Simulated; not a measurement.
The cell is a 12-atom cell of SrCa₃F₈ built on the fluorite structure (relaxed group Cmmm); cell and atoms were relaxed with r2SCAN. It is orthorhombic, Cmmm (No. 65); a = 7.812 Å, b = 11.076 Å, c = 3.909 Å in the conventional setting, 14.09 Å³ an atom. Ca is surrounded by 8 F at 2.36–2.38 Å; F is surrounded by 2 Ca at 2.34 Å and 2 Sr at 2.45 Å; F is surrounded by 4 Ca at 2.38–2.41 Å; Ca is surrounded by 8 F at 2.34–2.41 Å; F is surrounded by 3 Ca at 2.36–2.38 Å and 1 Sr at 2.47 Å; Sr is surrounded by 8 F at 2.45–2.47 Å.

```
Ca F Sr
1.0
     3.90578   -5.53789    0.00000
     3.90578    5.53789    0.00000
     0.00000    0.00000    3.90869
Ca F Sr
3 8 1
Direct
  0.00000 0.00000 0.00000
  0.50000 0.00000 0.50000
  0.00000 0.50000 0.50000
  0.36678 0.63322 0.50000
  0.12317 0.87683 0.50000
  0.88650 0.63034 0.00000
  0.63034 0.88650 0.00000
  0.36966 0.11350 0.00000
  0.11350 0.36966 0.00000
  0.87683 0.12317 0.50000
  0.63322 0.36678 0.50000
  0.50000 0.50000 0.00000
```

4 runs of the program on this cell differ in the functional (and in the settings that go with it). Levels are in eV from each run's valence top; v1 is the last filled band, c1 the first empty one.

Run A, mean stress 0.0 GPa (compression positive):

| point | v4 | v3 | v2 | v1 | c1 | c2 |
| --- | --- | --- | --- | --- | --- | --- |
| Γ | -0.27 | -0.25 | -0.22 | 0.00 | 7.76 | 8.73 |
| Y | -0.23 | -0.21 | -0.20 | -0.13 | 8.94 | 9.18 |
| C₀ | -0.30 | -0.25 | -0.24 | -0.12 | 9.01 | 9.08 |
| Z | -0.24 | -0.16 | -0.10 | -0.08 | 8.90 | 9.10 |
| A₀ | -0.31 | -0.28 | -0.09 | -0.09 | 8.59 | 8.94 |
| T | -0.33 | -0.30 | -0.01 | 0.00 | 8.49 | 8.86 |

Run B, mean stress +3.1 GPa (compression positive):

| point | v4 | v3 | v2 | v1 | c1 | c2 |
| --- | --- | --- | --- | --- | --- | --- |
| Γ | -0.26 | -0.25 | -0.22 | 0.00 | 7.13 | 8.12 |
| Y | -0.23 | -0.21 | -0.20 | -0.13 | 8.37 | 8.54 |
| C₀ | -0.30 | -0.25 | -0.25 | -0.13 | 8.42 | 8.47 |
| Z | -0.26 | -0.17 | -0.10 | -0.08 | 8.34 | 8.46 |
| A₀ | -0.31 | -0.29 | -0.09 | -0.09 | 8.01 | 8.31 |
| T | -0.34 | -0.31 | -0.01 | 0.00 | 7.92 | 8.23 |

Run C, mean stress +1.2 GPa (compression positive):

| point | v4 | v3 | v2 | v1 | c1 | c2 |
| --- | --- | --- | --- | --- | --- | --- |
| Γ | -0.27 | -0.25 | -0.23 | 0.00 | 9.19 | 10.38 |
| Y | -0.23 | -0.21 | -0.21 | -0.13 | 10.49 | 10.87 |
| C₀ | -0.31 | -0.26 | -0.25 | -0.12 | 10.58 | 10.73 |
| Z | -0.26 | -0.17 | -0.10 | -0.09 | 10.54 | 10.83 |
| A₀ | -0.32 | -0.29 | -0.10 | -0.08 | 10.23 | 10.64 |
| T | -0.35 | -0.31 | 0.00 | 0.00 | 10.13 | 10.55 |

Run D, mean stress +1.0 GPa (compression positive):

| point | v4 | v3 | v2 | v1 | c1 | c2 |
| --- | --- | --- | --- | --- | --- | --- |
| Γ | -0.27 | -0.25 | -0.23 | 0.00 | 9.96 | 11.17 |
| Y | -0.23 | -0.22 | -0.21 | -0.13 | 11.27 | 11.66 |
| C₀ | -0.31 | -0.26 | -0.25 | -0.13 | 11.36 | 11.51 |
| Z | -0.26 | -0.17 | -0.10 | -0.09 | 11.33 | 11.63 |
| A₀ | -0.32 | -0.29 | -0.10 | -0.08 | 11.02 | 11.44 |
| T | -0.35 | -0.31 | 0.00 | 0.00 | 10.92 | 11.35 |

Q: Match the runs to PBE, r2SCAN, HSE06, PBE0.

A: A is r2SCAN, B is PBE, C is HSE06, D is PBE0. In order of the gap: PBE 7.13, r2SCAN 7.76, HSE06 9.19, PBE0 9.96 eV. The stress vanishes for r2SCAN, which relaxed the cell.

Values at 0 K without nuclear motion; spin polarisation is off, and the phase may be a hypothetical one.

The stress of a hybrid is loosely converged in these runs.

The meshes of the hybrids are coarse, so their gaps aren't converged to the digits shown.

Wall times with 12 atoms in the input: r2SCAN single point, 5.7 s; PBE band structure, 9.6 s; PBE relaxation, 11 s; r2SCAN relaxation, 12 s; PBE0 single point, 17 s; HSE06 single point, 25 s. They ran on one NVIDIA H100 GPU, with 2 threads of AMD EPYC 7R13 (Zen 3). This isn't a like-for-like benchmark. The hosts were shared, so the times are rough. The program was a development build.
